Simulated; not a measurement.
**All-electron card of Cu2S**

```xyz
3
Lattice="0.0000 2.7885 2.7885 2.7885 0.0000 2.7885 2.7885 2.7885 0.0000" Properties=species:S:1:pos:R:3 pbc="T T T"
S     0.0000    0.0000    0.0000
Cu    1.3942    1.3942    1.3942
Cu    4.1827    4.1827    4.1827
```

Atoms are numbered in the order listed.

The cell was built from the fluorite type and relaxed in the same program, and has space group Fm-3m; it needn't be a known or the stable phase.

All numbers are computed: DFT, PBE, all-electron LAPW, scalar-relativistic; DFT, PBE, PAW with the program's default frozen-core files, scalar-relativistic.

For LAPW: a Γ-centred 12×12×12 k mesh, Fermi–Dirac smearing of 0.03 eV, basis error target 0.5 meV/atom, no spin polarisation. PAW takes a cutoff of 420 eV at this cell. The runs share mesh, smearing and spin set-up. Values come from LAPW unless marked.

```yaml
Density_of_states_at_the_Fermi_level_0.2_eV_bin: 0.04 states/eV per cell
Pressure_at_this_cell: 0.06 GPa
Volume_per_atom: 14.45 Å³
```

Bader charges (from the PAW run): what does the calculation give?

S1 -0.87, Cu2 +0.43 e.

Band gap: what does the calculation give?

None at this level of theory (metallic, semimetallic, or a small gap that the functional closes).

Predict this quantity. Löwdin charges (with 0.34 e of the cell spilling out of the atomic basis, so their sizes and signs hang on that basis).

S1 -0.76, Cu2 0.55 e.

Of two timed runs behind this (inputs of 3 atoms), the shorter took 26 s of wall time and the longer 48 s, on one thread of Arm Neoverse V2. Launch command: `dft run input.yaml --threads 1 --pin off --max-ram 3072MiB --backend cpu --events-out ev --progress --plain --runs-dir out`. The hosts were shared, and the program was a development build.
